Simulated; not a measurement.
# Energy, volume and coordination in Be3CdS4

All numbers below come from DFT PBE, scalar-relativistic, plane waves, PAW. All cells share a 420 eV cutoff and Γ-centred k meshes spaced about 0.3 Å⁻¹ or finer (0.25 for metals, 2π included). No spin polarisation.

Temperature and zero-point effects are left out. Rows are sorted by volume; energies count from the lowest form computed. Coordination counts S atoms around Be and Cd (those within 1.25 times the shortest such distance or 1.15 times the sum of covalent radii, 1.27 where that leaves under three).

| row | form | source | atoms | coordination | V (Å³/atom) | gap on mesh (eV) | ΔE (meV/atom) |
| --- | --- | --- | --- | --- | --- | --- | --- |
| 1 | Pmn2_1 | invented | 16 | Be 4, Cd 4 | 16.9 | 3.22 | 0 |
| 2 | I-42m | invented | 8 | Be 4, Cd 4 | 16.9 | 3.20 | 18 |
| 3 | P-4m2 | invented | 8 | Be 4, Cd 4 | 16.9 | 2.83 | 16 |
| 4 | P3m1 | invented | 8 | Be 4, Cd 4 | 17.0 | 1.92 | 67 |
| 5 | P-43m | invented | 8 | Be 4, Cd 4 | 17.1 | 3.25 | ? |

The cell of row 5:

```
Be Cd S
1.0
     5.15147    0.00000    0.00000
     0.00000    5.15147    0.00000
     0.00000    0.00000    5.15147
Be Cd S
3 1 4
Direct
  0.00000 0.50000 0.50000
  0.50000 0.00000 0.50000
  0.50000 0.50000 0.00000
  0.00000 0.00000 0.00000
  0.72556 0.72556 0.27444
  0.27444 0.27444 0.27444
  0.72556 0.27444 0.72556
  0.27444 0.72556 0.72556
```

Problem. How far above the lowest form does the open row lie?

Solution. 58 meV/atom, which puts it above row 2 and below row 4. Counting S atoms around Be and Cd, row 5 and the lowest form (row 1) both have Be 4, Cd 4.

An observed structure of this formula, if there is one, may be missing.

Kohn–Sham gaps at this level usually fall short of measured ones. Cells relaxed within their symmetry can be saddle points. Some candidate types were left out of the draw beforehand, so a known form may be missing.

Wall-clock times, where recorded: PBE cell relaxation (10 runs, 8 to 16 atoms), 6.9 s to 4 min each on one thread; PBE phonon run, 14 min on 3 threads. They ran on AMD EPYC 7R43 (Zen 3). Launch command of the longest: `dft run input.yaml --threads 3 --pin off --max-ram 7680MiB --backend cpu --events-out ev --progress --plain --runs-dir out`. Each time covers all that its run computed. The hosts were shared with other jobs. The program was a development build.
